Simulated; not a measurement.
## FeF₃ (ReO3-type structure)

Method: PBE, scalar-relativistic; collinear spin; PAW, 420 eV, Γ-centred 8×8×4 mesh, 0.05 eV Gaussian smearing. The datasets are the program's generated set soft_2.

```xyz
8
Lattice="3.8899 0.0000 3.8899 0.0000 3.8899 3.8899 0.0000 0.0000 7.7798" Properties=species:S:1:pos:R:3 pbc="T T T"
Fe    0.0000    0.0000    0.0000
F     1.9450    0.0000    7.7798
F     0.0000    0.0000    1.9450
F     0.0000    1.9450    7.7798
Fe    0.0000    0.0000    3.8899
F     1.9450    0.0000    3.8899
F     0.0000    0.0000    5.8349
F     0.0000    1.9450    3.8899
```

This is a trial structure; measured cells of the compound in the Crystallography Open Database are in space groups R-3c, Fd-3m. The ideal cubic cell shuts out tilts of the octahedra, which such structures often take.

Magnetic state: antiferromagnetic, site spin moments Fe 3.82, -3.82 μB.

Elastic constants come from the stress of slightly strained cells with relaxed atoms, in GPa, Voigt order xx, yy, zz, yz, xz, xy in the Cartesian frame of the vectors above.

(1) Give the elastic tensor.

Answer:

(1) 
```
233  32  32   0   0   0
 32 233  32   0   0   0
 32  32 233   0   0   0
  0   0   0  25   0   0
  0   0   0   0  25   0
  0   0   0   0   0  25
```

Problem. Is the crystal mechanically stable, and what are its polycrystalline moduli?

Solution. Stable against homogeneous strain: the smallest eigenvalue of the tensor is 25 GPa. Hill averages: K = 99 GPa, G = 46 GPa, E = 119 GPa, ν = 0.30.

For a cubic crystal three numbers say it all: C11 = 233.5, C12 = 31.7, C44 = 25.4 GPa. K = (C11 + 2C12)/3 = 99.0 GPa. The two shear moduli are C44 and C′ = (C11 − C12)/2 = 100.9 GPa, so Zener's ratio C44/C′ is 0.25: the crystal is stiffest along ⟨100⟩ and softest along ⟨111⟩. The Cauchy pressure C12 − C44 is 6.3 GPa; pair forces would make it zero if every atom sat on a centre of inversion, as here.

The equation of state, an independent route, gives B0 = 99 GPa, against 99 GPa here.

Run time: 65 s on 2 threads of Arm Neoverse V2, with other jobs on the host, peak memory 0.76 GiB.

Site moments are of spin, integrated over atomic spheres.
